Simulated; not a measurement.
All numbers below come from DFT PBE, scalar-relativistic, plane waves, PAW. The final run on the 6-atom cell used 420 eV, a Γ-centred 8×4×6 mesh, 0.02 eV smearing and no spin polarisation.

Energies over the elements count from the elements' standard structures at the same level, with no fitted energy shifts.

Task: Give a relaxed trial structure of an orthorhombic semiconductor with formula MoWSe4, with a gap near 1.5 eV, a formation energy near −0.62 eV/atom and a density near 6.3 g/cm³, in a cell of 6 atoms. Its symmetry should be Pmm2 (No. 25).

Result: MoWSe4, space group Pmm2 (No. 25). Around Mo lie 6 Se at 2.54–2.55 Å, 4 W at 3.31–3.33 Å and 2 Mo at 3.32 Å; around W lie 6 Se at 2.54–2.55 Å, 4 Mo at 3.31–3.33 Å and 2 W at 3.32 Å; Se on its first site is surrounded by 1 W at 2.54 Å and 2 Mo at 2.54 Å; around Se on its second site lie 2 W at 2.55 Å and 1 Mo at 2.55 Å.

```
CELL_PARAMETERS angstrom
3.32127 0.00000 0.00000
0.00000 8.15503 0.00000
0.00000 0.00000 5.75391
ATOMIC_POSITIONS crystal
Mo 0.50000 0.00000 0.50090
W 0.00000 0.00000 0.99901
Se 0.00000 0.20519 0.66660
Se 0.50000 0.20504 0.16678
Se 0.00000 0.79482 0.66660
Se 0.50000 0.79496 0.16678
```

* Volume per atom: 26.0 Å³
* Density: 6.3 g/cm³
* Energy over the elements: −0.623 eV/atom
* Gap on the 8×4×6 mesh of the 6-atom cell: 1.52 eV

It was reached by relaxing an invented guess, and it needn't be the stable form of this composition. Other answers may fit too; this one was computed.

No dispersion correction is applied, so the spacing and binding between layers, chains or molecules are poorly described. These runs have no spin–orbit coupling, which can matter for W. Kohn–Sham gaps at this level usually fall short of measured ones. The reference form of Se is held partly by dispersion forces, which this level lacks. A structure relaxed within its symmetry needn't be a true minimum.

Wall-clock times with 6 atoms in the input, where recorded: PBE single point, 2.5 s; PBE cell relaxation, 14 s. They ran on 4 threads of Intel Xeon 6975P-C (Granite Rapids). Launch command: `dft run input.yaml --threads 4 --pin off --max-ram 8192MiB --backend cpu --events-out ev --progress --plain --runs-dir out`. The times give a sense of scale, and aren't a controlled comparison. The hosts were shared with other jobs. The program was a development build.
